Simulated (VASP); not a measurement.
# GeSe (Fm-3m) in VASP: further runs

Runs on GeSe. Level: PBEsol. Tasks: band structure.

Everything below comes from runs of VASP 6.6.1. Logs are shortened: lines on timing, memory, paths and dates and some standing lists are left out, and cuts for length are marked.

## (1) Starting point

It takes space group Fm-3m (No. 225, cubic). The conventional cell has a = 5.563 Å, b = 5.563 Å, c = 5.563 Å, α = 90.00°, β = 90.00°, γ = 90.00°. Around Ge (site symmetry m-3m) lie 6 Se at 2.78 Å. Se (site symmetry m-3m) has 6 Ge at 2.78 Å as nearest neighbours.

The cell was built by a generator and needn't be a form met in nature.

## (2) Band structure, PBEsol

INCAR

```
ALGO = Fast
EDIFF = 1E-6
ENCUT = 520
GGA = PS
ICORELEVEL = 1
ISIF = 2
ISMEAR = 0
LASPH = T
LCHARG = F
LREAL = F
LWAVE = F
NBANDS = 17
NELM = 80
PREC = Accurate
SIGMA = 0.03
```

KPOINTS

```
k-points
0
Gamma
  10 10 10
```

POSCAR

```
GeSe                                    
1.0
    0.0000000000      2.7813878868      2.7813878868
    2.7813878868      0.0000000000      2.7813878868
    2.7813878868      2.7813878868      0.0000000000
  Ge              Se            
     1     1
Direct
     1.0000000000000000    0.0000000000000000    1.0000000000000000
     0.5000000000000000    0.5000000000000000    0.5000000000000000
```

KPOINTS_OPT

```
explicit points
109
Reciprocal
 0.0000000000  0.0000000000  0.0000000000 1
 0.0555555556  0.0000000000  0.0555555556 1
 0.1111111111  0.0000000000  0.1111111111 1
 0.1666666667  0.0000000000  0.1666666667 1
 0.2222222222  0.0000000000  0.2222222222 1
 0.2777777778  0.0000000000  0.2777777778 1
 0.3333333333  0.0000000000  0.3333333333 1
 0.3888888889  0.0000000000  0.3888888889 1
 0.4444444444  0.0000000000  0.4444444444 1
 0.5000000000  0.0000000000  0.5000000000 1
 0.5000000000  0.0000000000  0.5000000000 1
 0.5000000000  0.0277777778  0.5277777778 1
 0.5000000000  0.0555555556  0.5555555556 1
 0.5000000000  0.0833333333  0.5833333333 1
 0.5000000000  0.1111111111  0.6111111111 1
 0.5000000000  0.1388888889  0.6388888889 1
 0.5000000000  0.1666666667  0.6666666667 1
 0.5000000000  0.1944444444  0.6944444444 1
 0.5000000000  0.2222222222  0.7222222222 1
 0.5000000000  0.2500000000  0.7500000000 1
 0.5000000000  0.2500000000  0.7500000000 1
 0.4861111111  0.2638888889  0.7500000000 1
 0.4722222222  0.2777777778  0.7500000000 1
 0.4583333333  0.2916666667  0.7500000000 1
 0.4444444444  0.3055555556  0.7500000000 1
 0.4305555556  0.3194444444  0.7500000000 1
 0.4166666667  0.3333333333  0.7500000000 1
 0.4027777778  0.3472222222  0.7500000000 1
 0.3888888889  0.3611111111  0.7500000000 1
 0.3750000000  0.3750000000  0.7500000000 1
 0.3750000000  0.3750000000  0.7500000000 1
 0.3333333333  0.3333333333  0.6666666667 1
 0.2916666667  0.2916666667  0.5833333333 1
 0.2500000000  0.2500000000  0.5000000000 1
 0.2083333333  0.2083333333  0.4166666667 1
 0.1666666667  0.1666666667  0.3333333333 1
 0.1250000000  0.1250000000  0.2500000000 1
 0.0833333333  0.0833333333  0.1666666667 1
 0.0416666667  0.0416666667  0.0833333333 1
 0.0000000000  0.0000000000  0.0000000000 1
 0.0000000000  0.0000000000  0.0000000000 1
 0.0555555556  0.0555555556  0.0555555556 1
 0.1111111111  0.1111111111  0.1111111111 1
 0.1666666667  0.1666666667  0.1666666667 1
 0.2222222222  0.2222222222  0.2222222222 1
 0.2777777778  0.2777777778  0.2777777778 1
 0.3333333333  0.3333333333  0.3333333333 1
 0.3888888889  0.3888888889  0.3888888889 1
 0.4444444444  0.4444444444  0.4444444444 1
 0.5000000000  0.5000000000  0.5000000000 1
 0.5000000000  0.5000000000  0.5000000000 1
 0.5138888889  0.4722222222  0.5138888889 1
 0.5277777778  0.4444444444  0.5277777778 1
 0.5416666667  0.4166666667  0.5416666667 1
 0.5555555556  0.3888888889  0.5555555556 1
 0.5694444444  0.3611111111  0.5694444444 1
 0.5833333333  0.3333333333  0.5833333333 1
 0.5972222222  0.3055555556  0.5972222222 1
 0.6111111111  0.2777777778  0.6111111111 1
 0.6250000000  0.2500000000  0.6250000000 1
 0.6250000000  0.2500000000  0.6250000000 1
 0.6111111111  0.2500000000  0.6388888889 1
 0.5972222222  0.2500000000  0.6527777778 1
 0.5833333333  0.2500000000  0.6666666667 1
 0.5694444444  0.2500000000  0.6805555556 1
 0.5555555556  0.2500000000  0.6944444444 1
 0.5416666667  0.2500000000  0.7083333333 1
 0.5277777778  0.2500000000  0.7222222222 1
 0.5138888889  0.2500000000  0.7361111111 1
 0.5000000000  0.2500000000  0.7500000000 1
 0.5000000000  0.2500000000  0.7500000000 1
 0.5000000000  0.2777777778  0.7222222222 1
 0.5000000000  0.3055555556  0.6944444444 1
 0.5000000000  0.3333333333  0.6666666667 1
 0.5000000000  0.3611111111  0.6388888889 1
 0.5000000000  0.3888888889  0.6111111111 1
 0.5000000000  0.4166666667  0.5833333333 1
 0.5000000000  0.4444444444  0.5555555556 1
 0.5000000000  0.4722222222  0.5277777778 1
 0.5000000000  0.5000000000  0.5000000000 1
 0.5000000000  0.5000000000  0.5000000000 1
 0.4861111111  0.4861111111  0.5277777778 1
 0.4722222222  0.4722222222  0.5555555556 1
 0.4583333333  0.4583333333  0.5833333333 1
 0.4444444444  0.4444444444  0.6111111111 1
 0.4305555556  0.4305555556  0.6388888889 1
 0.4166666667  0.4166666667  0.6666666667 1
 0.4027777778  0.4027777778  0.6944444444 1
 0.3888888889  0.3888888889  0.7222222222 1
 0.3750000000  0.3750000000  0.7500000000 1
 0.6250000000  0.2500000000  0.6250000000 1
 0.6111111111  0.2222222222  0.6111111111 1
 0.5972222222  0.1944444444  0.5972222222 1
 0.5833333333  0.1666666667  0.5833333333 1
 0.5694444444  0.1388888889  0.5694444444 1
 0.5555555556  0.1111111111  0.5555555556 1
 0.5416666667  0.0833333333  0.5416666667 1
 0.5277777778  0.0555555556  0.5277777778 1
 0.5138888889  0.0277777778  0.5138888889 1
 0.5000000000  0.0000000000  0.5000000000 1
 0.0000000000  0.0000000000  0.0000000000 1
 0.3750000000  0.3750000000  0.7500000000 1
 0.5000000000  0.5000000000  0.5000000000 1
 0.6250000000  0.2500000000  0.6250000000 1
 0.5000000000  0.2500000000  0.7500000000 1
 0.5000000000  0.0000000000  0.5000000000 1
 0.4000000000  0.0000000000  0.4000000000 1
 0.4250000000  0.0000000000  0.4250000000 1
 0.4500000000  0.0000000000  0.4500000000 1
```

Potentials or basis: VASP PAW PBE potentials, release 64 (Ge_d, Se).

Command:

```
$ cat potpaw_PBE.64/Ge_d/POTCAR potpaw_PBE.64/Se/POTCAR > POTCAR
$ mpirun -np 1 vasp_std > vasp.out
```

OUTCAR:

```text
EDIFF = 1E-6
   ENCUT = 520
   GGA = PS
   ISIF = 2
   ISMEAR = 0
   LASPH = T
   LREAL = F
   NELM = 80
   PREC = Accurate

 ion  position               nearest neighbor table
   1  0.000  0.000  0.000-   2 2.78   2 2.78   2 2.78   2 2.78   2 2.78   2 2.78
   2  0.500  0.500  0.500-   1 2.78   1 2.78   1 2.78   1 2.78   1 2.78   1 2.78

  LATTYP: Found a face centered cubic cell.
 ALAT       =     5.5627757736

  Lattice vectors:

 A1 = (   0.0000000000,   2.7813878868,   2.7813878868)
 A2 = (   2.7813878868,   0.0000000000,   2.7813878868)
 A3 = (   2.7813878868,   2.7813878868,   0.0000000000)

Analysis of symmetry for initial positions (statically):
=====================================================================
 Subroutine PRICEL returns:
 Original cell was already a primitive cell.

 Routine SETGRP: Setting up the symmetry group for a
 face centered cubic supercell.

 Subroutine GETGRP returns: Found 48 space group operations
 (whereof 48 operations were pure point group operations)
 out of a pool of 48 trial point group operations.

The static configuration has the point symmetry O_h .

Analysis of symmetry for dynamics (positions and initial velocities):
=====================================================================
 Subroutine PRICEL returns:
 Original cell was already a primitive cell.

 Routine SETGRP: Setting up the symmetry group for a
 face centered cubic supercell.

 Subroutine GETGRP returns: Found 48 space group operations
 (whereof 48 operations were pure point group operations)
 out of a pool of 48 trial point group operations.

The dynamic configuration has the point symmetry O_h .

 Subroutine INISYM returns: Found 48 space group operations
 (whereof 48 operations are pure point group operations),
 and found     1 'primitive' translations

----------------------------------------------------------------------------------------

                                     Primitive cell

  volume of cell :      43.0343

  direct lattice vectors                    reciprocal lattice vectors
     0.000000000  2.781387887  2.781387887    -0.179766369  0.179766369  0.179766369
     2.781387887  0.000000000  2.781387887     0.179766369 -0.179766369  0.179766369
     2.781387887  2.781387887  0.000000000     0.179766369  0.179766369 -0.179766369

  length of vectors
     3.933476472  3.933476472  3.933476472     0.311364484  0.311364484  0.311364484

[... 85 lines left out ...]
   NFREE  =      0    steps in history (QN), initial steepest desc. (CG)
   ISIF   =      2    stress and relaxation
   ISYM   =      2    0-nonsym 1-usesym 2-fastsym
   POTIM  = 0.5000    time-step for ionic-motion
   TEBEG  =    0.0;   TEEND  =   0.0 temperature during run
   PSTRESS=    0.0 pullay stress
   NELECT =      20.0000    total number of electrons
   NUPDOWN=      -1.0000    fix difference up-down
   EMIN   =  10.00;   EMAX   =-10.00  energy-range for DOS
   EFERMI =   0.00;   METHOD = LEGACY
   ISMEAR =     0;   SIGMA  =   0.03  broadening in eV -4-tet -1-fermi 0-gaus
   EFERMI_NEDOS =   21; number of points for ismear=-14 and -15
   IALGO  =     68    algorithm
   IMIX   =      4    mixing-type and parameters
     AMIX     =   0.40;   BMIX     =  1.00
     AMIX_MAG =   1.60;   BMIX_MAG =  1.00
  volume/ion in A,a.u.               =      21.52       145.20
  Fermi-wavevector in a.u.,A,eV,Ry     =   1.268080  2.396323 21.878529  1.608027
  Thomas-Fermi vector in A             =   2.401194
   LORBIT       =      0    0 simple, 1 ext, 2 COOP (PROOUT), +10 PAW based schemes
   GGA     = PS    functional components
   LHFCALC =     F    Hartree Fock is set to
   AEXX    =    0.0000 exact exchange contribution
   IVDW    =     0    specifies the selected vdW correction
   LEPSILON=     F    determine dielectric tensor
   LRPA    =     F    only Hartree local field effects (RPA)
 non-spin polarized calculation
 RMM-DIIS sequential band-by-band and
 Gauss-broadening in eV      SIGMA  =   0.03
  energy-cutoff  :      520.00
  volume of cell :       43.03
 maximum number of plane-waves:      1185
 NGX is ok and might be reduce to    30
   NGX = 15   NGY = 15   NGZ = 15

 number of electron      20.0000003 magnetization

 Free energy of the ion-electron system (eV)
  ---------------------------------------------------
  ext. energy  EPLUGINS =         0.00000000
  ---------------------------------------------------
  free energy    TOTEN  =        -9.26672861 eV

  energy without entropy =       -9.26672861  energy(sigma->0) =       -9.26672861

 the core state eigenenergies are
   1-  1s -10950.2288  2s  -1361.9438  2p  -1188.8210  3s   -158.8063  3p   -105.9366

   2-  1s -12492.7637  2s  -1596.2618  2p  -1402.6126  3s   -202.9340  3p   -142.4053
       3d    -42.5907

 E-fermi :   5.5458     XC(G=0): -10.4505

 val. band max:        5.3890838132   @ k =   0.5000   0.0000   0.0000
 cond. band min:       5.6901989939   @ k =   0.5000   0.0000   0.0000
 fundamental gap:      0.3011151807
 Fermi energy:         5.5458494581

 k-point     1 :       0.0000    0.0000    0.0000
  band No.  band energies     occupation
      1     -19.6142      2.00000
      2     -19.6142      2.00000
      3     -19.6102      2.00000
      4     -19.6102      2.00000
      5     -19.6102      2.00000
      6      -9.7302      2.00000
[... 272 lines left out ...]
 k-point    15 :      -0.1000    0.1000    0.0000
  band No.  band energies     occupation
      1     -19.6152      2.00000
      2     -19.6145      2.00000
      3     -19.6101      2.00000
      4     -19.6094      2.00000
      5     -19.6087      2.00000

------------------------ aborting loop because EDIFF is reached ----------------------------------------

  FORCE on cell =-STRESS in cart. coord.  units (eV):
  Direction    XX          YY          ZZ          XY          YZ          ZX
  --------------------------------------------------------------------------------------
  -------------------------------------------------------------------------------------
  Total       -0.0287810     -0.0287810     -0.0287810      0.0000000      0.0000000     -0.0000000
  in kB       -1.0715254     -1.0715254     -1.0715254      0.0000000      0.0000000     -0.0000000
  external PRESSURE =      -1.0715254 kB  Pullay stress =       0.0000000 kB

 VOLUME and BASIS-vectors are now :
 -----------------------------------------------------------------------------
  energy-cutoff  :      520.00
  volume of cell :       43.03
      direct lattice vectors                 reciprocal lattice vectors
     0.000000000  2.781387887  2.781387887    -0.179766369  0.179766369  0.179766369
     2.781387887  0.000000000  2.781387887     0.179766369 -0.179766369  0.179766369
     2.781387887  2.781387887  0.000000000     0.179766369  0.179766369 -0.179766369

 POSITION                                       TOTAL-FORCE (eV/Angst)
 -----------------------------------------------------------------------------------
      0.00000      0.00000      0.00000         0.000000      0.000000      0.000000
      2.78139      2.78139      2.78139        -0.000000      0.000000      0.000000
 -----------------------------------------------------------------------------------
    total drift:                               -0.000000      0.000000      0.000000

  FREE ENERGIE OF THE ION-ELECTRON SYSTEM (eV)
  ---------------------------------------------------
  free  energy   TOTEN  =        -9.2667286149 eV

  energy  without entropy=       -9.2667286149  energy(sigma->0) =       -9.26672861
```

It took 37 s on 1 thread of Intel Xeon 6975P-C (Granite Rapids), shared host; peak memory 0.2 GiB.

Results:

```
Free energy             : -9.2667 eV
Pressure                : -0.1 GPa
Band gap on the k mesh  : 0.30 eV, direct
Band gap along the path : 0.19 eV, indirect (least direct gap 0.30 eV)
```

Levels at the corners of the path, in eV from the valence-band top:
```tsv
point	band 8	band 9	band 10	band 11	band 12	band 13
Γ	-2.34	-2.34	-2.34	4.21	4.21	4.21
X	-6.61	-4.29	-4.29	2.62	5.85	5.85
X	-6.61	-4.29	-4.29	2.62	5.85	5.85
W	-5.69	-5.69	-0.87	1.15	5.59	5.59
W	-5.69	-5.69	-0.87	1.15	5.59	5.59
K	-6.13	-3.73	-3.10	3.64	3.71	5.22
K	-6.13	-3.73	-3.10	3.64	3.71	5.22
Γ	-2.34	-2.34	-2.34	4.21	4.21	4.21
Γ	-2.34	-2.34	-2.34	4.21	4.21	4.21
L	-2.10	-2.10	0.00	0.30	0.62	0.62
L	-2.10	-2.10	0.00	0.30	0.62	0.62
U	-6.13	-3.73	-3.10	3.64	3.71	5.22
U	-6.13	-3.73	-3.10	3.64	3.71	5.22
W	-5.69	-5.69	-0.87	1.15	5.59	5.59
W	-5.69	-5.69	-0.87	1.15	5.59	5.59
L	-2.10	-2.10	0.00	0.30	0.62	0.62
L	-2.10	-2.10	0.00	0.30	0.62	0.62
K	-6.13	-3.73	-3.10	3.64	3.71	5.22
U	-6.13	-3.73	-3.10	3.64	3.71	5.22
X	-6.61	-4.29	-4.29	2.62	5.85	5.85
```

Core levels (eV, on the scale of the bands):
```
atom                                                               levels
1 Ge            1s -10950.2, 2s -1361.9, 2p -1188.8, 3s -158.8, 3p -105.9
2 Se  1s -12492.8, 2s -1596.3, 2p -1402.6, 3s -202.9, 3p -142.4, 3d -42.6
```

Caveat: the PAW data sets were made with another functional, which shifts forces and pressure a little; the mesh misses the band edges, which the band path finds closer together.

## (3) Band structure, PBEsol, spin-orbit coupling, no magnetisation

INCAR

```
ALGO = Fast
EDIFF = 1E-6
ENCUT = 520
GGA = PS
GGA_COMPAT = F
ISIF = 2
ISMEAR = 0
LASPH = T
LCHARG = F
LORBIT = 11
LREAL = F
LSORBIT = T
LWAVE = F
MAGMOM = 0 0 0 0 0 0
NBANDS = 34
NELM = 80
PREC = Accurate
SIGMA = 0.03
```

KPOINTS

```
k-points
0
Gamma
  6 6 6
```

POSCAR is that of step 2.

KPOINTS_OPT is that of step 2.

Potentials or basis: VASP PAW PBE potentials, release 64 (Ge_d, Se).

Command:

```
$ cat potpaw_PBE.64/Ge_d/POTCAR potpaw_PBE.64/Se/POTCAR > POTCAR
$ mpirun -np 1 vasp_ncl > vasp.out
```

It took 2.2 min on 1 thread of Intel Xeon 6975P-C (Granite Rapids), shared host; peak memory 0.31 GiB.

The run converged. Its results:

```
Free energy                                           : -9.3034 eV
Pressure                                              : -0.2 GPa
Valence electrons inside the program's atomic spheres : Ge 12.11; Se 3.80
```

Caveat: the PAW data sets were made with another functional, which shifts forces and pressure a little.
